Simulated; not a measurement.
Input

```yaml
crystal:
  lattice:
    - [0.0, 2.6615832179, 2.6615832179]
    - [2.6615832179, 0.0, 2.6615832179]
    - [2.6615832179, 2.6615832179, 0.0]
  atoms:
    - { symbol: Na, position: [0.0, 0.0, 0.0] }
hamiltonian:
  xc: r2scan
  pseudopotentials:
    kind: paw
    paw:
      Na: "pseudopotentials/Na.paw"
basis:
  ecutwfc: 500
  fft_grid_basis: typed
kpoints:
  mp_grid: { grid: [10, 10, 10], shift: [0, 0, 0] }
magnetization:
  spin_polarized: false
scf:
  occupations: { method: fermi_dirac, width: 0.1 }
relax:
  max_steps: 60
  f_tol: 0.01
  cell: {}
```

and its output:

```
Engine: dft, x86_64-unknown-linux-gnu
Pseudopotentials: kind: paw
Pseudopotential: Na, paw, valence charge 9, recommended cutoff 500 eV (meta_gga) 
Functional definition: r2SCAN
  parameter k0 = 0.174
  parameter k1 = 0.065
  parameter a1 = 4.9479
  exchange = r2scan_x(k0 = k0, k1 = k1, a1 = a1)
  correlation = r2scan_c
Crystal: 1 atoms, lattice volume = 37.709 Å³
Basis set: ecut = 500 eV, 941 PW (Γ), exchange–correlation on 120×120×120 points (64 copies of the dense FFT grid, shifted against one another)
Bands: 9, of which v1, the nominal top of the filled ones, is band 5 counted from 1 (4 counted from 0)
Symmetry: 48 space group operations
Space group: Fm-3m (ITA 225), of the structure as read, at distance tolerance 3.4e-5 Å
k-points: 47 of 1000
Non-local potential: Na, projectors of the file, l = 0: 3, l = 1: 2, l = 2: 1
PAW form: soft (Blöchl's): semilocal exchange-correlation on the pseudo side does not see the compensation charge
PAW frozen core: Na, regenerated for the run's functional (the file was generated under x = pbe(κ = 0.804, μ = 0.2195149727645171), c = pbe(β = 0.06672455060314922))
PAW one-centre angular grid: Na, 302 points (default); XC on 339 of its mesh's 2595 points in the sphere
Initial density: superposition of atomic densities (neutral atoms: chi_scale 0, normalization atom), corrected by the library's trained network
Initial wavefunctions: pseudopotential atomic-orbital guess
Functional: x = r2scan, c = r2scan; τ floored in thin density (d = 2e-4 eV/Å³)
SCF iter   1: F=—  HF=-1488.627880 eV  |F-HF|=—  |Δ(HF+E_count)|=         —  Δρ=7.17e-3  dr2=8.59e-3  dr2_τ=1.19e-4  ethr=1.77e-3  ⟨swp⟩=5.0  Hψ=2761  notcnv=0
SCF iter   2: F=—  HF=-1488.622717 eV  |F-HF|=—  |Δ(HF+E_count)|=   5.16e-3  Δρ=1.46e-3  dr2=4.01e-4  dr2_τ=2.25e-4  ethr=9.55e-5  ⟨swp⟩=2.0  Hψ=1219  notcnv=0
SCF iter   3: F=—  HF=-1488.623035 eV  |F-HF|=—  |Δ(HF+E_count)|=   3.17e-4  Δρ=4.15e-4  dr2=3.06e-5  dr2_τ=7.97e-6  ethr=4.46e-6  ⟨swp⟩=2.0  Hψ=637  notcnv=0
SCF iter   4: F=—  HF=-1488.623087 eV  |F-HF|=—  |Δ(HF+E_count)|=   5.23e-5  Δρ=1.41e-5  dr2=9.24e-8  dr2_τ=7.28e-9  ethr=3.39e-7  ⟨swp⟩=2.4  Hψ=647  notcnv=0
iter 5 did not close the SCF: its close was put off for the readings that it lacked (scf_convergence_deferred on its scf_iter line)
SCF iter   5: F=-1488.623087 eV  HF=-1488.623087 eV  |F-HF|=3.55e-9  |Δ(HF+E_count)|=   2.02e-8  Δρ=3.22e-6  dr2=1.68e-9  dr2_τ=5.98e-10  ethr=1.03e-9  ⟨swp⟩=2.0  Hψ=600  notcnv=0
SCF iter   6: F=-1488.623087 eV  HF=-1488.623087 eV  |F-HF|=3.48e-11  |Δ(HF+E_count)|=   3.89e-9  Δρ=2.57e-7  dr2=2.23e-11  dr2_τ=1.32e-12  ethr=1.87e-11  ⟨swp⟩=1.0  Hψ=1202  notcnv=0
SCF 1 converged in 6 iterations: F = -1488.623087 eV  dr2 = 2.23e-11
relax step   1: F+E_penalty+E_count = -1488.62308697 eV  Δ(F+E_penalty+E_count) = +0.000e0 eV  max|allowed force component| = 0.000e0 eV/Å  Δτ_max = 0.0000 Å  P = +0.019 GPa  Ω = 37.709 Å³  (6 SCF iters, dr2 threshold 1.00e-7 eV, accepted)
Initial density: handed on by an earlier stage of this run
Initial wavefunctions: pseudopotential atomic-orbital guess (no wavefunctions were taken with the density)
iter 1 solved again at ethr=5.67e-8 eV; its pass at ethr=3.10e-3 eV (dr2=5.10e-6 eV) is discarded
SCF iter   1: F=—  HF=-1488.623090 eV  |F-HF|=—  |Δ(HF+E_count)|=         —  Δρ=4.14e-7  dr2=3.90e-11  dr2_τ=1.03e-12  ethr=5.67e-8  ⟨swp⟩=3.5  Hψ=3958  notcnv=0
eigensolver tolerance schedule: the retry pair's looser diagonalisation over-reported the residual by 130870.51 of it (diagonalisation noise at an unbounded share of the residual, at the tolerance the schedule requests for it); recorded, not acted on — ethr = c·dr2/N_el stays at c = 1.0e-1
SCF iter   2: F=—  HF=-1488.623087 eV  |F-HF|=—  |Δ(HF+E_count)|=   3.07e-6  Δρ=1.71e-7  dr2=5.50e-12  dr2_τ=7.06e-13  ethr=1.00e-12  ⟨swp⟩=3.9  Hψ=1917  notcnv=0
SCF iter   3: F=-1488.623087 eV  HF=-1488.623087 eV  |F-HF|=2.27e-13  |Δ(HF+E_count)|=  6.14e-12  Δρ=7.50e-8  dr2=1.41e-12  dr2_τ=3.62e-14  ethr=1.00e-12  ⟨swp⟩=3.2  Hψ=1470  notcnv=0
SCF 2 converged in 3 iterations: F = -1488.623087 eV  dr2 = 1.41e-12
relax step   2: F+E_penalty+E_count = -1488.62308697 eV  Δ(F+E_penalty+E_count) = -1.160e-11 eV  max|allowed force component| = 0.000e0 eV/Å  Δτ_max = 0.0000 Å  P = +0.019 GPa  Ω = 37.709 Å³  stress off target by 1.92e-2 GPa  SCF on the basis re-selected at this cell (its energy is not comparable with the rows above)  (3 SCF iters)
basis re-selected at this cell: Δ(F+E_penalty+E_count) = -1.160e-11 eV, ΔP = -0.000 GPa vs the last step (what re-selecting the basis moved, of the pressure what is left beyond the Pulay correction that the steps carried, after the strain that the cell walked since its last selection, with what the two solves' SCF thresholds leave and, on support functions, any second-order correction that the steps lacked; it is no measure of the basis error at this ecutwfc). This SCF's stress stands 1.92e-2 GPa from its target on what of the cell is left free (relax.cell.stress_tol is 5.00e-2 GPa) and its largest allowed force component is 0.00e0 eV/Å (relax.f_tol is 1.00e-2 eV/Å): within both
SCF converged after 3 iterations
Free energy (F): -1488.623087 eV
Harris-Foulkes:  -1488.623087 eV  (|F-HF|=2.27e-13)
Internal energy: -1488.607848 eV  (E = F + TS)
E sigma→0 (E₀):  -1488.615468 eV
Entropy (-TS):   -0.015239 eV (-15.239 meV/atom)
Fermi energy:    1.630331 eV
--- Per-component energies (eV) ---
  E_band       = -252.822233
  E_kinetic    = 120.114578
  E_local      = -1450.667679  (includes V_loc(G=0)·N_el)
  E_nonlocal   = 115.898044
  E_hartree    = 531.847513
  E_xc         = -35.722396
  E_vxc        = -53.763400  (∫ρ·V_xc dr)
  E_paw        = -267.751784  (= ΣΔE_a)
  E_vpaw       = -52.944676  (= ΣTr[D̂ρ^β])
  E_aug_tail   = -0.000001  (compensation charges beyond the density's cutoff)
  E_vtau       = 4.845895  (kinetic-family band-sum trace: ∫τ·v_τ [+ j·A + Jᵃ·Aᵃ] dr)
  E_ewald      = -502.299856
  E_core_change = -0.026267  (= ΣΔE_core)
  E_smearing   = -0.015239  (= −TS)
  E_closure    = -0.000000  (closes the sum)
  Σ components = -1488.623087   (vs F -1488.623087, Δ=0.00e0)
--- Forces (eV/Å), atoms counted from 1 ---
  atom   1  Na     0.00000000    -0.00000000     0.00000000
  max |Σ_I F_I| component: 9.99e-30 eV/Å
--- Stress (GPa, compression-positive) ---
        0.019178      -0.000000       0.000000
        0.000000       0.019178       0.000000
        0.000000      -0.000000       0.019178
  P = ⅓ Tr σ = 0.0192 GPa (0.192 kbar)
--- Relaxed structure (1 steps of the walk, 1 accepted, 1 SCFs on fresh bases) ---
  F+E_penalty+E_count = -1488.62308697 eV   max|allowed force component| = 0.000e0 eV/Å   (the final SCF, on the basis selected at the relaxed cell)
  cell:  # Å, volume = 37.7094 Å³
    - [0.0, 2.6615832179, 2.6615832179]
    - [2.6615832179, 0.0, 2.6615832179]
    - [2.6615832179, 2.6615832179, 0.0]
  atoms:
    - { symbol: Na, position: [0.0, 0.0, 0.0] }
```

Launched by

```sh
dft run input.yaml --threads 1 --pin off --max-ram 3584MiB --backend cpu --events-out ev --progress --plain --runs-dir out
```

On 1 thread of Intel(R) Xeon(R) Platinum 8259CL CPU @ 2.50GHz (Skylake/Cascade Lake) (shared host) this took about 8 s of wall time and 8 s of CPU time.
